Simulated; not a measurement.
# Cu started on a Si site in chalcopyrite ZnSiP2, 64 atoms, charge −1

All numbers below come from DFT, PBEsol, PAW, plane waves.

Command:

```sh
dft run in.yaml --threads 16 --pin off --max-ram 34200MiB --runs-dir r --events-out ev --progress --plain
```

The input less its lattice and atoms (starting moments on atoms near the defect: 2 μB in all):

```yaml
crystal:
  symmetry: { detect: false }
kpoints:
  mp_grid: { grid: [1, 1, 1], shift: [0.25, 0.25, 0.25] }
hamiltonian:
  xc: pbesol
total_charge: -1
magnetization:
  spin_polarized: true
scf:
  occupations: { method: fermi_dirac, width: 0.01 }
relax:
  f_tol: 0.03
  max_steps: 80
  escape_saddle: false
  adjacent_minimum: "off"
output:
  forces: true
  eigenvalues: true
  populations: true
  charged_corrections: { epsilon: 11 }
```

Start:

```xyz
64
Lattice="10.7046 -0.0001 0.0000 -0.0001 10.7046 0.0000 0.0000 0.0000 10.4452" Properties=species:S:1:pos:R:3 pbc="T T T"
Zn    0.0172   10.6823    0.0269
Zn   10.6955    5.3081   10.4132
Zn    5.3820    0.0017    0.0061
Zn    5.3733    5.3761   10.4446
Zn   10.6802    2.6657    2.5869
Zn    0.0098    8.0791    2.6127
Zn    5.3389    2.7050    2.5928
Zn    5.3485    8.0481    2.5969
Zn    2.6858    0.0108    7.8274
Zn    2.6387    5.3637    7.8195
Zn    8.0291   10.6928    7.8782
Zn    8.0530    5.3836    7.8282
Zn    2.6518    2.6947    5.1815
Zn    2.6920    8.0335    5.1981
Zn    7.9865    2.6721    5.2182
Zn    8.0270    8.0506    5.2269
Si    0.0416   10.7018    5.2262
Si    0.0141    5.3841    5.1903
Si    5.3737   10.6660    5.2401
Si    2.6494   10.7041    2.6031
Si    2.6546    5.3761    2.6149
Si    8.0092    0.0163    2.6084
Si    8.0317    5.3735    2.5905
Si    2.6775    2.6928   10.3956
Si    2.6535    8.0272    0.0351
Si    8.0468    2.6673   10.4113
Si    8.0350    8.0179   10.4439
Si   10.6711    2.7054    7.8320
Si    0.0003    8.0636    7.8510
Si    5.3491    2.6461    7.8031
Si    5.3575    8.0470    7.8343
Cu    5.3172    5.3461    5.2335
P     1.4368    1.3494    1.2858
P     1.4280    6.6787    1.3047
P     6.7265    1.3248    1.3067
P     6.8143    6.6990    1.3118
P     1.2804    1.3764    6.5258
P     1.2412    6.7026    6.5485
P     6.5822    1.3604    6.5092
P     6.6529    6.6772    6.5123
P     3.9348    4.0039    1.2923
P     3.9329    9.4041    1.2975
P     9.2898    3.9929    1.3057
P     9.2803    9.3652    1.3225
P     4.0276    1.2844    3.9344
P     3.9931    6.6323    3.8988
P     9.3914    1.2951    3.9338
P     9.3560    6.6174    3.9369
P     1.3563    4.1074    3.9103
P     1.3134    9.4050    3.9115
P     6.6893    4.0855    3.8800
P     6.6976    9.4653    3.9269
P     1.3281    3.9111    9.1393
P     1.3301    9.2854    9.1631
P     6.7449    3.9661    9.1206
P     6.6721    9.2933    9.1343
P     4.0852    4.0381    6.5396
P     4.0585    9.3732    6.5267
P     9.4186    4.0079    6.5430
P     9.4102    9.3841    6.5700
P     4.0055    1.4376    9.1581
P     4.0041    6.7346    9.1399
P     9.3316    1.4003    9.1683
P     9.3428    6.7709    9.1539
```

Steps:

| step | energy less the first (eV) | largest force component (eV/Å) |
| --- | --- | --- |
| start | 0.000 | 1.234 |
| 1 | -0.592 | 0.390 |
| 2 | -0.671 | 0.197 |
| 3 | -0.717 | 0.054 |
| 4 | -0.718 | 0.015 |

A structure on the way, about -0.67 eV from the start:

```
Zn Si Cu P
1.0
    10.70463   -0.00005   -0.00001
    -0.00005   10.70463   -0.00001
    -0.00001   -0.00001   10.44518
Zn Si Cu P
16 15 1 32
Direct
  0.99879 0.99958 0.99965
  0.99971 0.49939 0.00100
  0.49996 0.99970 0.00067
  0.49928 0.50088 0.00111
  0.00072 0.25097 0.25176
  0.99894 0.74695 0.25397
  0.49937 0.25066 0.24545
  0.49986 0.74848 0.24962
  0.25178 0.99982 0.74670
  0.25256 0.50026 0.75320
  0.74863 0.00191 0.74815
  0.75007 0.50369 0.75541
  0.25303 0.25422 0.50230
  0.25503 0.74522 0.49665
  0.74382 0.25852 0.49408
  0.74535 0.74900 0.51011
  0.00010 0.00115 0.50074
  0.99905 0.50053 0.50085
  0.50028 0.00212 0.49771
  0.24960 0.00104 0.25099
  0.24924 0.50400 0.24732
  0.75030 0.99988 0.25162
  0.74638 0.49725 0.25235
  0.24848 0.24880 0.99806
  0.25084 0.75085 0.99876
  0.74976 0.24971 0.00014
  0.75285 0.75217 0.00008
  0.99890 0.25008 0.74636
  0.00227 0.75123 0.75000
  0.49548 0.25331 0.74796
  0.50812 0.75091 0.74782
  0.49956 0.50261 0.50366
  0.13035 0.12426 0.12490
  0.12994 0.62697 0.12180
  0.63273 0.12283 0.12433
  0.63471 0.62575 0.12362
  0.11875 0.12635 0.62239
  0.11934 0.62412 0.62534
  0.61638 0.12842 0.62280
  0.61602 0.62107 0.62951
  0.36404 0.37487 0.12212
  0.36690 0.87559 0.12568
  0.86766 0.37421 0.12509
  0.86977 0.87501 0.12773
  0.37398 0.12012 0.37332
  0.37762 0.61222 0.36968
  0.87370 0.11949 0.37642
  0.86989 0.61757 0.37827
  0.12518 0.38466 0.37480
  0.12508 0.88184 0.37600
  0.61406 0.38379 0.36848
  0.62488 0.88097 0.37529
  0.12230 0.36699 0.87353
  0.12658 0.87009 0.87370
  0.62291 0.36640 0.87591
  0.62658 0.87066 0.87720
  0.38069 0.37729 0.62466
  0.38482 0.87434 0.62293
  0.87909 0.37626 0.62517
  0.88364 0.87578 0.62510
  0.37440 0.13050 0.87492
  0.37782 0.63589 0.87433
  0.87499 0.13256 0.87362
  0.87901 0.63395 0.87692
```

End:

```
Zn Si Cu P
1.0
    10.70463   -0.00005   -0.00001
    -0.00005   10.70463   -0.00001
    -0.00001   -0.00001   10.44518
Zn Si Cu P
16 15 1 32
Direct
  0.99930 0.00073 0.00029
  0.99976 0.50109 0.99836
  0.50001 0.99995 0.00294
  0.49922 0.50065 0.99991
  0.00036 0.25105 0.25157
  0.99912 0.74883 0.25125
  0.50141 0.25105 0.24848
  0.49955 0.74819 0.25044
  0.25124 0.99984 0.74904
  0.25248 0.49918 0.75012
  0.74901 0.00005 0.74995
  0.74847 0.50457 0.75076
  0.25129 0.25217 0.50285
  0.25274 0.74765 0.49777
  0.74517 0.25489 0.49781
  0.74719 0.74828 0.50513
  0.99986 0.00078 0.50120
  0.00011 0.50059 0.49888
  0.49962 0.00091 0.49945
  0.24999 0.00134 0.25121
  0.25006 0.50447 0.24892
  0.74984 0.00060 0.25094
  0.74839 0.49755 0.25071
  0.25040 0.25046 0.99986
  0.24994 0.75005 0.99879
  0.75015 0.25104 0.99912
  0.75072 0.75136 0.99942
  0.99889 0.25119 0.74757
  0.00085 0.75115 0.74879
  0.49685 0.25182 0.74903
  0.50606 0.75041 0.74893
  0.50039 0.50358 0.50220
  0.13149 0.12545 0.12524
  0.12988 0.62567 0.12242
  0.63303 0.12471 0.12433
  0.63326 0.62499 0.12409
  0.11785 0.12530 0.62445
  0.11869 0.62413 0.62462
  0.61667 0.12615 0.62450
  0.61554 0.62437 0.62648
  0.36639 0.37550 0.12460
  0.36627 0.87482 0.12579
  0.86908 0.37482 0.12373
  0.86787 0.87512 0.12585
  0.37456 0.11964 0.37450
  0.37602 0.61437 0.37322
  0.87408 0.11912 0.37603
  0.87235 0.61747 0.37549
  0.12635 0.38353 0.37469
  0.12411 0.88221 0.37520
  0.61928 0.38404 0.37188
  0.62430 0.88157 0.37522
  0.12391 0.36723 0.87398
  0.12471 0.86894 0.87423
  0.62408 0.36774 0.87414
  0.62408 0.87048 0.87771
  0.38242 0.37526 0.62392
  0.38329 0.87398 0.62431
  0.88013 0.37681 0.62417
  0.88198 0.87535 0.62440
  0.37488 0.13071 0.87654
  0.37605 0.63415 0.87370
  0.87461 0.13262 0.87377
  0.87628 0.63391 0.87494
```

The calculation finished and met its thresholds.

Time: 2.2 min of wall time on 16 threads of an EPYC 7R43 processor, on a host shared with other runs; peak host memory 3.8 GiB.

Question: How much energy did the relaxation gain, and which atom moved most?

Answer: 0.72 eV in 4 steps, from a start with small random displacements; atom 13 (Zn) moved 0.08 Å, the median atom 0.04 Å (drift of the whole cell removed).

The moment started at 2 μB and ended at 2.0 μB; no other spin state is shown. The one k point has no symmetry partners, which can distort the end along one axis.
